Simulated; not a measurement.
NaFeO2-type RbAcSe2

Computed with an electronic-structure code (plane waves, PAW, 600 eV cutoff): PBE, scalar-relativistic, no spin polarisation, Γ-centred 6×6×6 mesh, 0.05 eV Gaussian smearing; PAW files: the program's generated set soft_2.

```
Rb Ac Se
1.0
     2.30755    1.33227    8.03779
    -2.30755    1.33227    8.03779
     0.00000   -2.66453    8.03779
Rb Ac Se
1 1 2
Direct
  0.50000 0.50000 0.50000
  0.00000 0.00000 0.00000
  0.26421 0.26421 0.26421
  0.73579 0.73579 0.73579
```

The structure was built from a prototype; whether the compound forms in it isn't claimed.

Cell and atoms are those of this level's equilibrium.

The cell has space group R-3m (read at 0.01 Å). In it the stress is 0.01, 0.01, 0.01, 0.00, 0.00, 0.00 GPa and the largest force component 0.005 eV/Å. Each change below starts from this cell, without further relaxation. Stress is in GPa, positive in compression, in the order xx, yy, zz, yz, xz, xy; energies are counted from the cell above.

Task: What happens when atom 3 (Se) is moved by 0.02 Å along y?

Result: The energy changes by 0.5 meV per cell, and the force on it along the shift is -0.054 eV/Å (−F/u = 2.72 eV/Å²). Stress: 0.05, -0.03, 0.01, 0.09, 0.00, 0.00.
```
atom  Fx (eV/Å)      Fy      Fz
 Rb1      0.000   0.008   0.000
 Ac2      0.000   0.031   0.001
 Se3      0.000  -0.054   0.004
 Se4      0.000   0.015  -0.005
```

Task: What happens when atom 1 (Rb) is moved by 0.02 Å along z?

Result: The energy changes by 0.4 meV per cell, and the force on it along the shift is -0.0410 eV/Å (−F/u = 2.05 eV/Å²). Stress: 0.01, 0.01, 0.01, 0.00, 0.00, 0.00.
```
atom  Fx (eV/Å)     Fy      Fz
 Rb1      0.000  0.000  -0.041
 Ac2      0.000  0.000   0.036
 Se3      0.000  0.000   0.008
 Se4      0.000  0.000  -0.003
```

Task: What stress follows from an engineering strain of 1 % in xz, atoms carried along?

Result: 0.01, 0.01, 0.01, 0.00, -0.26, -0.10 GPa; the energy changes by 1.2 meV per cell.
```tsv
atom	Fx (eV/Å)	Fy	Fz
Rb1	0.000	0.000	0.000
Ac2	0.000	0.000	0.000
Se3	0.041	-0.001	0.005
Se4	-0.041	0.001	-0.005
```
The change of the stress over the strain gives a clamped-atom stiffness of about 26 GPa for this component.
In a harmonic crystal the energy would rise by V(½Cε² − σ₀ε), with σ₀ the stress of the unstrained cell, = 1.2 meV, which matches.

Task: A single strain component, atoms carried along, gave the stress -0.27, 0.37, 0.06, -0.81, 0.00, 0.00. Which component, and about how large?

Result: An engineering strain of 3 % in yz; the energy changes by 11.2 meV per cell.

Task: All atoms and the cell are disturbed at random:
```
CELL_PARAMETERS angstrom
2.32516 1.29361 7.99929
-2.33306 1.30823 7.99913
0.00872 -2.71528 8.01801
ATOMIC_POSITIONS crystal
Rb 0.48101 0.49357 0.50707
Ac 0.95859 0.03573 0.01506
Se 0.27230 0.23735 0.29037
Se 0.78809 0.73335 0.68750
```
Give the energy change, the stress and the forces.

Result: 265.9 meV per cell; stress 0.21, 1.15, 1.27, -0.77, 0.39, 0.08 GPa. The gap on the mesh goes from 2.52 eV to 2.65 eV.
| atom | Fx (eV/Å) | Fy | Fz |
| --- | --- | --- | --- |
| Rb1 | 0.159 | 0.124 | 0.494 |
| Ac2 | 0.678 | 0.502 | -0.760 |
| Se3 | -0.382 | 0.111 | -0.129 |
| Se4 | -0.456 | -0.738 | 0.395 |

Task: All atoms and the cell are disturbed at random:
```xyz
4
Lattice="2.2825 1.2773 8.0370 -2.3520 1.2623 8.0594 -0.0478 -2.7097 8.0764" Properties=species:S:1:pos:R:3 pbc="T T T"
Rb   -0.1247   -0.0843   12.2353
Ac    0.1134    0.0068   -0.0488
Se   -0.0286   -0.0841    6.3630
Se   -0.1360   -0.0936   17.7097
```
Give the energy change, the stress and the forces.

Result: 83.6 meV per cell; stress 0.39, 0.65, 0.52, 0.12, 0.36, 0.06 GPa. The gap on the mesh goes from 2.52 eV to 2.54 eV.
```tsv
atom	Fx (eV/Å)	Fy	Fz
Rb1	0.062	-0.031	-0.388
Ac2	-0.481	-0.083	0.288
Se3	0.071	0.096	-0.093
Se4	0.349	0.017	0.193
```

Semilocal functionals underestimate band gaps, commonly by a third or more. Scalar-relativistic only: spin–orbit splittings of the heavy atoms' levels are missing.

Timing: 7 timed runs behind this (PBE single point; inputs of 4 atoms) took 19 to 66 s of wall time each (median 55 s), on 2 threads of Arm Neoverse V1. Launch command: `dft run input.yaml --threads 2 --pin off --max-ram 3072MiB --backend cpu --events-out ev --progress --plain --runs-dir out`. The hosts were shared with other jobs. The program was a development build.
